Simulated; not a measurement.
# Mixing energy, order and entropy in TaAl

Level of theory: DFT PBE, scalar-relativistic, plane waves, PAW.

Cutoff 420 eV; k points 5×6×5 on the computed 16-atom cell (Γ-centred); Gaussian smearing, width 0.10 eV; no spin polarisation.

Cells of 16 atoms on a bcc lattice, 8 Al, 8 Ta, each occupation relaxed without symmetry on a coarser mesh and computed once more. α is the first-shell Warren–Cowley parameter of unlike pairs (negative: unlike neighbours in excess, 0: random). ΔH counts from the elements in their standard crystals. 1 further cell, whose relaxation didn't end, left large forces or left the lattice, is left out.

```tsv
cell	α	ΔH (meV/atom)	V (Å³/atom)	rms shift from sites (Å)
1	0.00	-134	17.23	0.06
2	0.00	-101	17.14	0.17
```

Problem. Weigh the mixing energy against the ideal entropy.

Solution. Ideal mixing gives S = −k_B Σ x ln x = 0.693 k_B per atom (5.8 J/(mol K)), worth 60 meV/atom at 1000 K. The cell nearest to random, 1, has ΔH = -134 meV/atom. It is already below the pure elements, so the rivals are ordered compounds, not the elements: strong attraction usually means ordering on cooling. ΔH includes the cost of putting the elements on this lattice where they prefer another, and what the coarser relaxation leaves, which can only raise it; vibrational entropy is left out.

The final mesh leaves forces up to 0.17 eV/Å and stresses up to 0.2 GPa.

Spin–orbit coupling is left out, which can shift energies with elements as heavy as these.

Cost: 5 runs of about 20 core-minutes in all (earlier runs that led there not counted), on Arm Neoverse V1 (shared hosts).